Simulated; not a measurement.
Below is a relaxed structure of Sn₅GeTe₆. The cell was found from a structure generator's guess, not taken from experiment.

Theory: DFT PBE, scalar-relativistic, plane waves, PAW. Cutoff 420 eV, Γ-centred mesh, Gaussian smearing, no spin polarisation.

```
CELL_PARAMETERS angstrom
4.57842 0.00000 0.00000
0.00000 4.47185 0.00000
-0.38836 0.00000 19.12138
ATOMIC_POSITIONS crystal
Sn 0.97955 0.50000 0.33550
Sn 0.47276 0.00000 0.16593
Sn 0.49125 0.00000 0.83663
Sn 0.99011 0.50000 0.67319
Sn 0.48676 0.00000 0.50166
Ge 0.94403 0.50000 0.00530
Te 0.00853 0.50000 0.15680
Te 0.54210 0.00000 0.99846
Te 0.02762 0.50000 0.83540
Te 0.52392 0.00000 0.66471
Te 0.01925 0.50000 0.49676
Te 0.51412 0.00000 0.32967
```

The zero of energy is the elements' standard structures at the same level; no fitted shifts are applied. The references include grey tin.

Problem. Find its symmetry and describe it.

Solution. Pm (No. 6), with Sn and Ge ordered on rock salt sites. Conventional cell: a = 4.578 Å, b = 4.472 Å, c = 19.125 Å, β = 91.2°. Around Sn on its first site lie 3 Te at 3.09 Å and 3 Te at 3.32–3.42 Å; Sn on its second site has 6 Te at 3.09–3.33 Å; Ge has 3 Te at 2.90–2.91 Å, 1 Te at 3.28 Å and 2 Te at 3.54 Å; Te on its first site is surrounded by 1 Ge at 2.91 Å, 2 Sn at 3.09 Å and 3 Sn at 3.33–3.42 Å; 8 more sites not described.

Problem. What is its formation energy per atom?

Solution. −0.247 eV/atom. Whether it is stable depends on the other phases of the system, which aren't compared here.

Problem. Is it a metal?

Solution. No, the gap on the 8×8×2 mesh is 0.19 eV.

The last run used an 8×8×2 mesh (in the run's order of axes) for its 12-atom cell and Gaussian smearing of 0.01 eV. These runs have no spin–orbit coupling, which can matter for Te. Kohn–Sham gaps at this level usually fall short of measured ones. The missing spin–orbit coupling can work the other way here. The reference form of Te is held partly by dispersion forces, which this level lacks. Small gaps are read on the mesh alone, and bands can cross between its points. This cell was reached by moving the atoms of another relaxed cell at random and relaxing again, last within the group found; it had no such test of its own.

Wall-clock times with 12 atoms in the input, where recorded: PBE single point, 4.5 s; PBE cell relaxation (2 runs), 77 to 98 s each. They ran on 4 threads of Intel Xeon 6975P-C (Granite Rapids). Launch command: `dft run input.yaml --threads 4 --pin off --max-ram 8192MiB --backend cpu --events-out ev --progress --plain --runs-dir out`. The times give a sense of scale, and aren't a controlled comparison. The hosts were shared, so the times are rough. The program was a development build.
